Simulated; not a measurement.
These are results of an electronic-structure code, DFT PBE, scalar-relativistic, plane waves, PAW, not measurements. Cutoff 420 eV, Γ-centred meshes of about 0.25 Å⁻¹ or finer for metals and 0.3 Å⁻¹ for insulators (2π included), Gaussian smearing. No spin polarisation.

Structures of HfSiO4, relaxed with PBE:

A.

```cif
data_structure
_symmetry_space_group_name_H-M 'Cmcm'
_symmetry_Int_Tables_number 63
_cell_length_a 5.4760
_cell_length_b 8.2142
_cell_length_c 6.7229
_cell_angle_alpha 90.000
_cell_angle_beta 90.000
_cell_angle_gamma 90.000
_cell_volume 302.40
loop_
_atom_site_label
_atom_site_type_symbol
_atom_site_symmetry_multiplicity
_atom_site_Wyckoff_symbol
_atom_site_fract_x
_atom_site_fract_y
_atom_site_fract_z
_atom_site_occupancy
Hf1 Hf 4 a 0.00000 0.00000 0.50000 1
Si1 Si 4 c 0.50000 0.85103 0.75000 1
O1 O 8 g 0.24834 0.96842 0.75000 1
O2 O 8 f 0.50000 0.74160 0.94883 1
```

B.

```cif
data_structure
_symmetry_space_group_name_H-M 'I4_1/amd:1'
_symmetry_Int_Tables_number 141
_cell_length_a 6.6456
_cell_length_b 6.6456
_cell_length_c 6.0138
_cell_angle_alpha 90.000
_cell_angle_beta 90.000
_cell_angle_gamma 90.000
_cell_volume 265.60
loop_
_atom_site_label
_atom_site_type_symbol
_atom_site_symmetry_multiplicity
_atom_site_Wyckoff_symbol
_atom_site_fract_x
_atom_site_fract_y
_atom_site_fract_z
_atom_site_occupancy
Hf1 Hf 4 a 0.00000 0.00000 0.00000 1
Si1 Si 4 b 0.00000 0.00000 0.50000 1
O1 O 16 h 0.50000 0.31580 0.81888 1
```

With PBE the energies per atom relative to A are: B −132 meV.

Task: What do the differences become with r2SCAN (500 eV) at these PBE geometries?

Result: The order stays B < A.

| cell | group | coarse PBE screen (meV/atom, to 10) | PBE, fine mesh (meV/atom) | r2SCAN at the PBE cell (meV/atom) | r2SCAN pressure (GPa) | gap PBE (eV) | gap r2SCAN (eV) |
| --- | --- | --- | --- | --- | --- | --- | --- |
| A | Cmcm | 0 | 0 | 0 | -5.4 | 3.19 | 3.70 |
| B | I4_1/amd | -130 | -132 | -163 | -6.3 | 5.33 | 5.89 |

Energies count from A, gaps are read on the mesh, and pressure is positive in compression.

Spin–orbit coupling, which can matter for Hf, is left out. Kohn–Sham gaps at this level usually fall short of measured ones. Cells relaxed within their symmetry can be saddle points.

Wall times with 12 atoms in the input, where recorded: r2SCAN single point (2 runs), 25 to 38 s each; PBE cell relaxation (2 runs), 38 s to 2 min each. They ran on one thread of Intel Xeon Platinum 8488C (Sapphire Rapids). Launch command: `dft run input.yaml --threads 1 --pin off --max-ram 2560MiB --backend cpu --events-out ev --progress --plain --runs-dir out`. This isn't a like-for-like benchmark. The hosts were shared, and the program was a development build.
